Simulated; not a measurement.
Level of theory: DFT PBE, scalar-relativistic, plane waves, PAW. Settings: cutoff 420 eV, Γ-centred meshes spaced at most about 0.3 Å⁻¹, and about 0.25 Å⁻¹ or finer for metals (2π included), Gaussian smearing. No spin polarisation.

All energies are static (0 K, no zero-point motion).

**Question.** Order these relaxed structures of Ta2NbO2 by energy, lowest first, with the energy over the lowest of them.
A.

```xyz
5
Lattice="-2.1264 2.1264 4.1851 2.1264 -2.1264 4.1851 2.1264 2.1264 -4.1851" Properties=species:S:1:pos:R:3 pbc="T T T"
Ta    0.0000    2.1264    2.0925
Ta    2.1264    0.0000    2.0925
Nb    0.0000    0.0000    0.0000
O     0.0000    0.0000    6.1994
O     0.0000    0.0000    2.1708
```

B.

```xyz
5
Lattice="-1.6986 1.6986 6.0075 1.6986 -1.6986 6.0075 1.6986 1.6986 -6.0075" Properties=species:S:1:pos:R:3 pbc="T T T"
Ta    0.0000    0.0000    7.6980
Ta    0.0000    0.0000    4.3169
Nb    0.0000    0.0000    0.0000
O     0.0000    1.6986    3.0037
O     1.6986    0.0000    3.0037
```

**Answer.** B (0 meV/atom), A (289 meV/atom). Forms: B I4/mmm; A I4/mmm. Counting O atoms around Nb and Ta (those within 1.25 times the shortest such distance or 1.15 times the sum of covalent radii; the shortest distance is added where it is long for a bond): B has Ta 4, Nb 8 from 3.5 Å; A has Ta 4, Nb 2. Both come from invented guesses. The lowest form computed isn't among them: it has space group P4/mmm (No. 123), 14.7 Å³/atom and lies 261 meV/atom below the best shown.

These runs have no spin–orbit coupling, which can matter for Ta. In I4/mmm at 13.9 Å³/atom, I4/mmm at 15.1 Å³/atom an odd number of electrons in the primitive cell allows no gap without spin; a larger cell or a magnetic state could open one. A magnetic state wasn't ruled out in cells without spin, among them I4/mmm at 13.9 Å³/atom, I4/mmm at 15.1 Å³/atom. Cells relaxed within their symmetry can be saddle points. Some candidate types were left out of the draw beforehand, so a known form may be missing.
